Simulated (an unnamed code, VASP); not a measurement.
**NaHgF3 in two plane-wave programs**

Wanted: the spread between two codes on one cell, functional and k mesh. The cell is generated by rule, not measured, and may not be a known phase. The cell is taken from a series of runs on this material, whose earlier steps may have relaxed, scaled, displaced or heated it; both programs get it as it stands.

Main program and level: unnamed code; plane waves, with VASP 6.6.1 beside it; PBEsol.

The structure was built from a prototype and need not be the compound's stable phase.

## 1. The starting structure

It takes space group P4mm (No. 99, tetragonal). Conventional cell: a = 4.488 Å, b = 4.488 Å, c = 4.487 Å, α = 90.00°, β = 90.00°, γ = 90.00°. Nearest to Na lie 4 F at 2.57 Å. Nearest to Hg lie 6 F at 2.19 to 2.30 Å. Nearest to F lie 2 Hg at 2.28 Å and 2 Na at 2.57 Å. Nearest to F lie 2 Hg at 2.19 to 2.30 Å. Farther neighbours and most contacts between anions are not listed.

Coordinates:

```cif
data_structure
_symmetry_space_group_name_H-M 'P 1'
_symmetry_Int_Tables_number 1
_cell_length_a 4.4872
_cell_length_b 4.4872
_cell_length_c 4.4879
_cell_angle_alpha 90.000
_cell_angle_beta 90.000
_cell_angle_gamma 90.006
_cell_volume 90.37
loop_
_atom_site_label
_atom_site_type_symbol
_atom_site_fract_x
_atom_site_fract_y
_atom_site_fract_z
_atom_site_occupancy
Na1 Na 0.00000 0.86629 0.50000 1
Hg2 Hg 0.50000 0.49765 0.00000 1
F3 F 0.50003 0.58873 0.50000 1
F4 F 0.49999 0.00920 0.00000 1
F5 F 0.00001 0.58870 0.00000 1
```

## 2. VASP: relaxation of cell and atoms, PBEsol

The relaxed volume is the usual yardstick between codes: in a stiff, nearly cubic crystal its relative difference is about their pressure difference at one cell divided by the bulk modulus.

Lines of VASP's logs that name or quote its potential files are left out.

The input, INCAR:

```
SYSTEM = NaHgF3
PREC = Accurate
ENCUT = 600
EDIFF = 1E-07
NELM = 120
ISMEAR = 0
SIGMA = 0.01
LREAL = .FALSE.
ALGO = Normal
GGA = PS
NBANDS = 26
LORBIT = 11
LWAVE = .FALSE.
LCHARG = .FALSE.
ISIF = 3
IBRION = 2
NSW = 80
EDIFFG = -0.005
LASPH = .TRUE.
GGA_COMPAT = .FALSE.
NELMIN = 4
EFERMI = MIDGAP
KPAR = 2
```

The input, POSCAR:

```
NaHgF3
1.0
    3.1727840000     -3.1731180000      0.0000000000
    3.1727840000      3.1731180000      0.0000000000
    0.0000000000      0.0000000000      4.4879390000
Na Hg F
1 1 3
Direct
    0.0000036780      0.8662872514      0.5000001114
    0.4999970398      0.4976488762      0.0000000000
    0.5000327197      0.5887297048      0.5000001114
    0.4999883504      0.0091991645      0.0000000000
    0.0000059291      0.5886981870      0.0000000000
```

The input, KPOINTS:

```
Automatic mesh
0
Gamma
8 8 8
0 0 0
```

PAW data sets: Na_pv, Hg and F (PBE family, release 64).

Command:

```bash
mpirun -np 2 vasp_std
```

Numbers of over 12 decimals in the logs are rounded to 6 here.

What it wrote:

```text
[banner, memory and clock lines left out]
running    2 mpi-ranks, on    1 nodes
 distrk:  each k-point on    1 cores,    2 groups
 distr:  one band on    1 cores,    1 groups

 POSCAR found type information on POSCAR NaHgF
 POSCAR found :  3 types and       5 ions
|                                                                             |
|               ----> ADVICE to this user running VASP <----                  |
|                                                                             |
|     You enforced a specific xc type in the INCAR file but a different       |
|     [... a line on the potential file left out ...]
|     I HOPE YOU KNOW WHAT YOU ARE DOING!                                     |
|                                                                             |

 LDA part: xc-table for (Slater+PW92), standard interpolation
 POSCAR, INCAR and KPOINTS ok, starting setup
 FFT: planning ... GRIDC
 FFT: planning ... GRID_SOFT
 FFT: planning ... GRID
 WAVECAR not read
 entering main loop
       N       E                     dE             d eps       ncg     rms          rms(c)
DAV:   1     0.446105117574E+03    0.44611E+03   -0.22936E+04  8840   0.178E+03
DAV:   2     0.221033852301E+02   -0.42400E+03   -0.40574E+03  9992   0.455E+02
DAV:   3    -0.184590454872E+02   -0.40562E+02   -0.40089E+02  9910   0.149E+02
DAV:   4    -0.193294763410E+02   -0.87043E+00   -0.86823E+00 10068   0.230E+01
DAV:   5    -0.193417537973E+02   -0.12277E-01   -0.12272E-01 10112   0.274E+00    0.134E+01
DAV:   6    -0.168698512014E+02    0.24719E+01   -0.87684E+00 11942   0.308E+01    0.101E+01
DAV:   7    -0.168162933063E+02    0.53558E-01   -0.70088E-01  9178   0.756E+00    0.659E+00
DAV:   8    -0.167858062982E+02    0.30487E-01   -0.22943E-01 11314   0.480E+00    0.931E-01
DAV:   9    -0.167780983616E+02    0.77079E-02   -0.47818E-02 10978   0.184E+00    0.246E-01
DAV:  10    -0.167794467387E+02   -0.13484E-02   -0.21237E-03  9146   0.591E-01    0.136E-01
DAV:  11    -0.167805286103E+02   -0.10819E-02   -0.59669E-04 10164   0.195E-01    0.965E-02
DAV:  12    -0.167808920988E+02   -0.36349E-03   -0.31210E-04  9310   0.157E-01    0.144E-02
DAV:  13    -0.167809140596E+02   -0.21961E-04   -0.31554E-05 10586   0.500E-02    0.147E-02
DAV:  14    -0.167809163769E+02   -0.23174E-05   -0.49362E-06  9396   0.227E-02    0.463E-03
DAV:  15    -0.167809165999E+02   -0.22300E-06   -0.49278E-07  8670   0.664E-03    0.138E-03
DAV:  16    -0.167809166201E+02   -0.20173E-07   -0.65917E-08  7214   0.252E-03
   1 F= -.16780917E+02 E0= -.16780917E+02  d E =-.167809E+02
[... from here on, the cycles between the ionic steps are left out ...]
   2 F= -.16796539E+02 E0= -.16796539E+02  d E =-.156223E-01
  23 F= -.16888498E+02 E0= -.16888498E+02  d E =-.967042E-03
  24 F= -.16888604E+02 E0= -.16888604E+02  d E =-.105801E-03
  25 F= -.16888622E+02 E0= -.16888622E+02  d E =-.123318E-03
  26 F= -.16888788E+02 E0= -.16888788E+02  d E =-.165892E-03
  27 F= -.16888960E+02 E0= -.16888960E+02  d E =-.338752E-03
  28 F= -.16888840E+02 E0= -.16888840E+02  d E =-.218460E-03
  29 F= -.16888980E+02 E0= -.16888980E+02  d E =-.358295E-03
  30 F= -.16888996E+02 E0= -.16888996E+02  d E =-.160192E-04
  31 F= -.16889016E+02 E0= -.16889016E+02  d E =-.364313E-04
 curvature:  -1.62 expect dE=-0.302E-04 dE for cont linesearch -0.582E-07
 trial: gam= 0.47680 g(F)=  0.128E-04 g(S)=  0.594E-05 ort = 0.149E-05 (trialstep = 0.311E+01)
 search vector abs. value=  0.341E-04
 bond charge predicted
       N       E                     dE             d eps       ncg     rms          rms(c)
DAV:   1    -0.168891710509E+02   -0.15464E-03   -0.83846E-02  8998   0.206E+00    0.127E-01
DAV:   2    -0.168890906953E+02    0.80356E-04   -0.20596E-03  8964   0.388E-01    0.440E-02
DAV:   3    -0.168890606171E+02    0.30078E-04   -0.97546E-05 10410   0.154E-01    0.308E-02
DAV:   4    -0.168890538493E+02    0.67678E-05   -0.15159E-05  9944   0.553E-02    0.182E-02
DAV:   5    -0.168890523226E+02    0.15267E-05   -0.45723E-06  9426   0.199E-02    0.318E-03
DAV:   6    -0.168890521936E+02    0.12899E-06   -0.33242E-07  9062   0.708E-03    0.162E-03
DAV:   7    -0.168890521529E+02    0.40766E-07   -0.12624E-07  6512   0.396E-03
  32 F= -.16889052E+02 E0= -.16889052E+02  d E =-.358171E-04
 trial-energy change:   -0.000036  1 .order   -0.000035   -0.000060   -0.000010
 step:   3.7122(harm=  3.7527)  dis= 0.00211  next Energy=   -16.889053 (dE=-0.368E-04)
 reached required accuracy - stopping structural energy minimisation
```

Parts of OUTCAR (step 2):

```text
ion  position               nearest neighbor table
   1  0.000  0.866  0.500-
   2  0.500  0.498  0.000-   4 2.19   5 2.28   5 2.28   3 2.28   3 2.28   4 2.30
   3  0.500  0.589  0.500-   2 2.28   2 2.28
   4  0.500  0.009  0.000-   2 2.19   2 2.30
   5  0.000  0.589  0.000-   2 2.28   2 2.28

  LATTYP: Found a base centered orthorhombic cell.
 ALAT       =     6.3455680000
 B/A-ratio  =     1.0001052703
 C/A-ratio  =     0.7072556783

 Subroutine GETGRP returns: Found  2 space group operations
 (whereof  2 operations were pure point group operations)

The static configuration has the point symmetry C_1h.

 Found    170 irreducible k-points:

   k-points           NKPTS =    170   k-points in BZ     NKDIM =    170   number of bands    NBANDS=     26

   dimension x,y,z NGX =    36 NGY =   36 NGZ =   36
   dimension x,y,z NGXF=    72 NGYF=   72 NGZF=   72

   ENCUT  =  600.0 eV  44.10 Ry    6.64 a.u.   8.96  8.96  8.96*2*pi/ulx,y,z

   NELECT =      40.0000    total number of electrons

 k-points in reciprocal lattice and weights: Automatic mesh
   0.00000000  0.00000000  0.00000000       0.002
   0.12500000  0.00000000  0.00000000       0.004
   0.00000000  0.12500000  0.00000000       0.004
   0.25000000  0.00000000  0.00000000       0.004
   0.00000000  0.25000000  0.00000000       0.004
   0.37500000  0.00000000  0.00000000       0.004
   0.00000000  0.37500000  0.00000000       0.004
   0.50000000  0.00000000  0.00000000       0.002
   0.00000000  0.50000000  0.00000000       0.002
[...]
-0.37500000  0.37500000  0.50000000       0.004
   0.50000000  0.50000000  0.50000000       0.002

 average (electrostatic) potential at core
       1 -48.7573       2 -42.1569       3 -79.1917       4 -78.7296       5 -79.1943

 E-fermi :  -1.2642

 k-point     1 :       0.0000    0.0000    0.0000
  band No.  band energies     occupation
    ...
     16      -4.0928      2.00000
     17      -3.4540      2.00000
     18      -3.4152      2.00000
     19      -3.1726      2.00000
     20      -3.1726      2.00000
     21      -0.8329      0.00000
     22       4.6789      0.00000
     23       8.6855      0.00000
     24       8.6897      0.00000
     25       8.8558      0.00000
    ...

 k-point     2 :       0.1250    0.0000    0.0000
  band No.  band energies     occupation
    ...
     16      -4.0559      2.00000
     17      -3.6033      2.00000
     18      -3.4372      2.00000
     19      -3.1716      2.00000
     20      -3.0751      2.00000
     21      -0.5292      0.00000
     22       4.7120      0.00000
     23       7.9902      0.00000
     24       8.7296      0.00000
     25       9.0902      0.00000
    ...

 k-point     3 :       0.0000    0.1250    0.0000
  band No.  band energies     occupation
    ...
     16      -4.0873      2.00000
     17      -3.4198      2.00000
     18      -3.2961      2.00000
     19      -3.1534      2.00000
     20      -3.1534      2.00000
     21      -0.5255      0.00000
     22       4.7138      0.00000
     23       8.2117      0.00000
     24       8.6888      0.00000
     25       8.6930      0.00000
    ...

  Total        0.0135514      0.0143237      0.0044998     -0.0006655      0.0000000      0.0000000
  in kB        0.2407790      0.2545011      0.0799525     -0.0118250      0.0000000      0.0000000
  external PRESSURE =       0.1917442 kB  Pullay stress =       0.0000000 kB

  energy-cutoff  :      600.00
  volume of cell :       90.17
      direct lattice vectors                 reciprocal lattice vectors
     3.142275664 -3.142198098  0.000000000     0.159119631 -0.159124995  0.000000000
     3.228018449  3.227909639  0.000000000     0.154894485  0.154898309  0.000000000
     0.000000000  0.000000000  4.445067405     0.000000000  0.000000000  0.224968467

 POSITION                                       TOTAL-FORCE (eV/Angst)
 -----------------------------------------------------------------------------------
      2.57966      2.57943      2.22253        -0.001719     -0.001673      0.000000
      3.16824      0.02594      0.00000         0.003169      0.002390      0.000000
      3.56902      0.42657      2.22253        -0.000421     -0.000504      0.000000
      1.63210     -1.50993      0.00000        -0.000901     -0.000919      0.000000
      1.99774      1.99760      0.00000        -0.000129      0.000705      0.000000
 -----------------------------------------------------------------------------------
    total drift:                               -0.000014     -0.000011     -0.000889

  FREE ENERGIE OF THE ION-ELECTRON SYSTEM (eV)
  ---------------------------------------------------
  free  energy   TOTEN  =       -16.8890521529 eV

  energy  without entropy=      -16.8890521529  energy(sigma->0) =      -16.88905215

 reached required accuracy - stopping structural energy minimisation

 total charge
# of ion       s       p       d       tot
------------------------------------------
    1        0.030   5.974   0.000   6.005
    2        0.441   0.274   9.567  10.282
    3        1.732   4.309   0.000   6.041
    4        1.732   4.284   0.000   6.016
    5        1.732   4.309   0.000   6.041
--------------------------------------------------
tot          5.667  19.151   9.567  34.385

[... 3 further parts left out ...]
```

The run keeps the 2 symmetry operations of its start, so it cannot find a distortion of lower symmetry.

(Part 1 of 2 ends here.)

[Lines on the potential files, build, host, timing and source positions are cut from VASP's logs without a mark.]

[Logs are printed without paths, hosts, clocks, repeated set-up lines and the standing remarks that a program may print on its own settings, such as how far it seeks lower states.]

[Hosts, paths, dates, database ids (printed as entryN), source tags and the programs' standing remarks are cut or masked in the printed files.]

[VASP runs that did not converge can be left out without a line of their own.]
